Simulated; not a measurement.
**Relaxing yttrium (simple cubic)**

Computed with DFT, revPBE, plane waves (420 eV) with PAW, scalar-relativistic. The PAW files were generated under PBE, with cores re-solved for the functional.

k-point mesh 10×10×10, Fermi-Dirac smearing 0.1 eV, no spin polarisation. Cell and atoms relax.

Starting structure:

```
Y
1.0
     3.29127    0.00000    0.00000
     0.00000    3.29127    0.00000
     0.00000    0.00000    3.29127
Y
1
Direct
  0.00000 0.00000 0.00000
```

**Question.** The pressure at the start is 0.4 GPa. By how much does the volume change?

**Answer.** From 35.65 to 36.28 Å³ per atom, 1.7 %. The final cell has a = 3.310 Å.

**Question.** How much energy does the relaxation gain?

**Answer.** 0.9 meV per atom.

Timing: the revPBE relaxation behind this took 2.9 s on 2 threads of Arm Neoverse V1. The host was shared with other jobs. The program was a development build.
